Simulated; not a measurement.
The calculation used DFT PBE, scalar-relativistic, plane waves, PAW. All cells share a 420 eV cutoff and Γ-centred k meshes spaced about 0.3 Å⁻¹ or finer (0.25 for metals, 2π included). No spin polarisation in the final relaxations.

All energies are static (0 K, no zero-point motion). All come from trial cells, and lower structures may exist.

Question: Order these relaxed structures of Ca₂Al₂O₃ by energy, lowest first, with the energy over the lowest of them.
A.

```xyz
14
Lattice="-3.7039 3.7039 3.7039 3.7039 -3.7039 3.7039 3.7039 3.7039 -3.7039" Properties=species:S:1:pos:R:3 pbc="T T T"
Ca    1.8481   -1.8481    1.8558
Ca    1.8558    1.8481   -1.8481
Ca   -1.8481    1.8558    1.8481
Ca    1.8481    1.8481    1.8481
Al   -0.0044    3.6996    0.0044
Al    0.0044   -0.0044    3.6996
Al    3.6996    0.0044   -0.0044
Al    0.0044    0.0044    0.0044
O     1.8520    0.1955    3.7039
O     3.5084    3.7039   -1.8520
O     0.1955    3.7039    1.8520
O    -1.8520    3.5084    3.7039
O     3.7039   -1.8520    3.5084
O     3.7039    1.8520    0.1955
```

B.

```xyz
7
Lattice="3.4696 0.0000 0.0000 -1.7348 3.0048 0.0000 0.0000 0.0000 10.4461" Properties=species:S:1:pos:R:3 pbc="T T T"
Ca    0.0000    2.0032    1.3905
Ca    1.7348    1.0016    9.0556
Al    0.0000    2.0032    6.1068
Al    1.7348    1.0016    4.3393
O     0.0000    2.0032    7.8234
O     1.7348    1.0016    2.6227
O     0.0000    0.0000    0.0000
```

Answer: A (0 meV/atom), B (55 meV/atom). Forms: A I2_13; B P-3m1. Counting O atoms around Al and Ca (those within 1.25 times the shortest such distance or 1.15 times the sum of covalent radii; a plus sign parts nearer from farther groups): A has Ca 3+3, Al 3; B has Ca 6, Al 1.

With atoms moved at random, I2_13 came back. Without a clear test, and held by symmetry: P-3m1.

Some candidate types were left out of the draw beforehand, so a known form may be missing.

Cost: 4 of the runs behind this (PBE cell relaxation; inputs of 7 to 14 atoms) took 13 to 51 s of wall time each, on one thread of Intel Xeon 6975P-C (Granite Rapids). Launch command: `dft run input.yaml --threads 1 --pin off --max-ram 2560MiB --backend cpu --events-out ev --progress --plain --runs-dir out`. The hosts were shared, so the times are rough. The program was a development build.
